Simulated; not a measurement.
GeSnHH as a chair-type functionalised monolayer, relaxed with r2SCAN in a plane-wave code. In-plane lattice: a = 4.340 Å, b = 4.340 Å, γ = 120.0°; thickness between the outer nuclei 4.04 Å. Ge is surrounded by 1 H at 1.54 Å and 3 Sn at 2.62 Å; Sn is surrounded by 1 H at 1.72 Å and 3 Ge at 2.62 Å; H is surrounded by 1 Ge at 1.54 Å; H is surrounded by 1 Sn at 1.72 Å.

The axes x, y and z are those of this cell:
```xyz
4
Lattice="4.3404 0.0000 0.0000 -2.1702 3.7589 0.0000 0.0000 0.0000 31.8663" Properties=species:S:1:pos:R:3 pbc="T T F"
Ge    0.0000    2.5059   10.3893
Sn    2.1702    1.2530    9.6102
H     0.0000    2.5059   11.9257
H     2.1702    1.2530    7.8893
```
Two periodic directions, a and b.

Unstrained: With PBE the gap is 0.778 eV and direct, at Γ. The r2SCAN gap is direct at Γ: 1.057 eV. The HSE06 gap is direct at Γ: 1.423 eV. Meshes: PBE 12×12×1, r2SCAN 12×12×1, HSE06 6×6×1. Strains are changes of length per length, and xy shears are angles. After each strain the atoms were relaxed again with r2SCAN within the symmetry that the strain leaves, so tilts or polar shifts that break it weren't tested; points keep the names that they have in the unstrained zone. Spin-unpolarised throughout. Whether this structure exists isn't addressed.

**Question.** Apply in-plane biaxial +3.0 %. How far does the gap move, against the unstrained cell?

**Answer.** PBE: the gap goes from 0.778 to 0.404 eV (-0.374 eV). r2SCAN: the gap goes from 1.057 to 0.639 eV (-0.418 eV). HSE06: the gap goes from 1.423 to 0.979 eV (-0.444 eV). The r2SCAN energy rises by 10.9 meV an atom.

**Question.** Apply xy shear, engineering strain (angle) -1.0 %. How far does the gap move, against the unstrained cell?

**Answer.** PBE: the gap goes from 0.778 to 0.739 eV (-0.039 eV). r2SCAN: the gap goes from 1.057 to 1.016 eV (-0.041 eV). HSE06: the gap goes from 1.423 to 1.382 eV (-0.041 eV). The r2SCAN energy rises by 0.2 meV an atom.

**Question.** Apply in-plane biaxial -2.5 %. How far does the gap move, against the unstrained cell?

**Answer.** PBE: the gap goes from 0.778 to 1.114 eV (+0.336 eV). r2SCAN: the gap goes from 1.057 to 1.429 eV (+0.372 eV). HSE06: the gap goes from 1.423 to 1.806 eV (+0.383 eV). The r2SCAN energy rises by 8.9 meV an atom.

**Question.** Estimate what uniaxial -0.5 % along y, other directions held does to the gap.

**Answer.** PBE: the gap goes from 0.778 to 0.792 eV (+0.014 eV). r2SCAN: the gap goes from 1.057 to 1.073 eV (+0.016 eV). HSE06: the gap goes from 1.423 to 1.441 eV (+0.018 eV). The r2SCAN energy rises by 0.1 meV an atom.

No spin-orbit coupling is included; it can move band edges with weight on the heavy atoms by tenths of an eV.

The meshes of the hybrids are coarse, so their gaps aren't converged to the digits shown.

For some runs the program warns that the potential is rough where the density is thin, which bears on empty states near the vacuum.

Wall-clock times with 4 atoms in the input: PBE single point (5 runs), 7.1 to 30 s each; r2SCAN single point (5 runs), 17 to 60 s each; HSE06 single point (5 runs), 2.6 to 5.6 min each. They ran on 4 threads of Arm Neoverse V2. Launch command: `dft run input.yaml --threads 4 --pin off --max-ram 5529MiB --backend cpu --events-out ev --progress --plain --runs-dir out`. Each time covers all that its run computed. The hosts were shared, and the program was a development build.
